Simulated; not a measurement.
# LaAs (WC type): a single-point run

Wanted: a converged single-point run for LaAs (WC type), and a check of what comes out. The structure is shown as the input types it.

Computed with an electronic-structure code (DFT r2SCAN, scalar-relativistic, plane waves, PAW, unless a step's input says otherwise).

2 further runs of the same task are left out: 1 that didn't finish, 1 set aside as unsound or not needed. Runs told in other sessions of the task aren't counted.

## (1) The structure to begin with

It takes space group P-6m2 (No. 187, hexagonal). Conventional cell: a = 4.230 Å, b = 4.230 Å, c = 3.877 Å, α = 90.00°, β = 90.00°, γ = 120.00°. La (site symmetry -6m2) has 6 As at 3.12 Å in its first shell of neighbours. As (site symmetry -6m2) is surrounded by 6 La at 3.12 Å.

Coordinates:

```cif
data_structure
_symmetry_space_group_name_H-M 'P-6m2'
_symmetry_Int_Tables_number 187
_cell_length_a 4.2305
_cell_length_b 4.2305
_cell_length_c 3.8766
_cell_angle_alpha 90.000
_cell_angle_beta 90.000
_cell_angle_gamma 120.000
_cell_volume 60.08
loop_
_atom_site_label
_atom_site_type_symbol
_atom_site_symmetry_multiplicity
_atom_site_Wyckoff_symbol
_atom_site_fract_x
_atom_site_fract_y
_atom_site_fract_z
_atom_site_occupancy
La1 La 1 a 0.00000 0.00000 0.00000 1
As1 As 1 f 0.66667 0.33333 0.50000 1
```

## (2) Input and run

The input, input.yaml:

```yaml
crystal:
  lattice:
    - [4.230453014192, 0.0, 0.0]
    - [-2.115226507096, 3.663679779807, 0.0]
    - [0.0, 0.0, 3.8766142848]
  atoms:
    - { symbol: La, position: [-3.700743415525e-17, 0.0, 0.0] }
    - { symbol: As, position: [0.6666666666667, 0.3333333333333, 0.5] }
basis:
  ecutwfc: "50 eV"
  ecutrho_ratio: 4
kpoints:
  mp_grid: { grid: [10, 10, 10] }
hamiltonian:
  xc: r2scan
scf:
  occupations: { method: gaussian, width: 0.05 }
  max_iter: 100
output:
  forces: true
  stress: true
```

On the command line:

```console
dft run input.yaml --threads 2 --pin off --max-ram 2662MiB --backend cpu --events-out ev --progress --plain --runs-dir out
```

What happens when this is run?

This run ends as converged, with warnings (cutoff below recommended). It gives a pressure of -154 GPa, which is large.

In the input, basis.ecutwfc is 50 eV. The cutoff lies far under what these potentials need. The potentials' recommended cutoff is 500 eV.

The test: set basis.ecutwfc to 500.

Run times: of two timed runs behind this (inputs of 2 atoms), the shorter took 0.97 s of wall time and the longer 40 s, on 2 threads of Arm Neoverse V2. Of these: r2SCAN single point, 40 s. The hosts were shared, and the program was a development build.
